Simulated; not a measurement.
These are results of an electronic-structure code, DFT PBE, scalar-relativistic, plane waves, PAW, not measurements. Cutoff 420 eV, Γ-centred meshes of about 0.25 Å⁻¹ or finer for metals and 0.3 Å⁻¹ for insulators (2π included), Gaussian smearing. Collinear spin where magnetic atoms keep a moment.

These are static total energies at zero pressure.

Two forms of La4NbO3 were relaxed alike.

A. (ferromagnetic moments up to 1.2 μB)

```
La Nb O
1.0
     3.78880    0.00000    0.00000
    -1.89440    3.28119    0.00000
     0.00000    0.00000   14.51916
La Nb O
4 1 3
Direct
  0.33333 0.66667 0.10635
  0.66667 0.33333 0.34006
  0.66667 0.33333 0.89365
  0.33333 0.66667 0.65994
  0.00000 0.00000 0.50000
  0.66667 0.33333 0.16930
  0.33333 0.66667 0.83070
  0.00000 0.00000 0.00000
```

B. (ferromagnetic moments up to 0.9 μB)

```
La Nb O
1.0
     3.92213    0.00000    0.00000
    -1.96107    3.39667    0.00000
     0.00000    0.00000   15.13259
La Nb O
4 1 3
Direct
  0.00000 0.00000 0.00970
  0.00000 0.00000 0.58150
  0.33333 0.66667 0.34121
  0.33333 0.66667 0.79173
  0.00000 0.00000 0.19653
  0.00000 0.00000 0.74807
  0.33333 0.66667 0.95211
  0.33333 0.66667 0.61996
```

Problem. Which form is favoured at zero pressure, and by what margin per atom?

Solution. A is lower, by 125 meV/atom. A has space group P-3m1 (No. 164), 22.6 Å³/atom and no gap on its mesh; B has space group P3m1 (No. 156), 25.2 Å³/atom and no gap. Counting O atoms around La and Nb (those within 1.25 times the shortest such distance or 1.15 times the sum of covalent radii, 1.27 where that leaves under three; a plus sign parts nearer from farther groups; the shortest distance is added where it exceeds 1.18 times the sum of covalent radii; a slash parts the counts of unlike sites), A has La 1/3+3, Nb 6+6 from 5.3 Å and B has La 1 from 4.2 Å/3/4/5, Nb 3 from 4.3 Å. The denser one is the lower, and pressure would at first widen the difference. Both come from trial cells of a structure search.

Another magnetic order may lie lower. Cells relaxed within their symmetry can be saddle points.

Timing: of two of the runs behind this (PBE cell relaxation; inputs of 8 atoms), the shorter took 12 min of wall time and the longer 15 min, on one thread of Arm Neoverse V1. Launch command: `dft run input.yaml --threads 1 --pin off --max-ram 2560MiB --backend cpu --events-out ev --progress --plain --runs-dir out`. The hosts were shared, so the times are rough. The program was a development build.
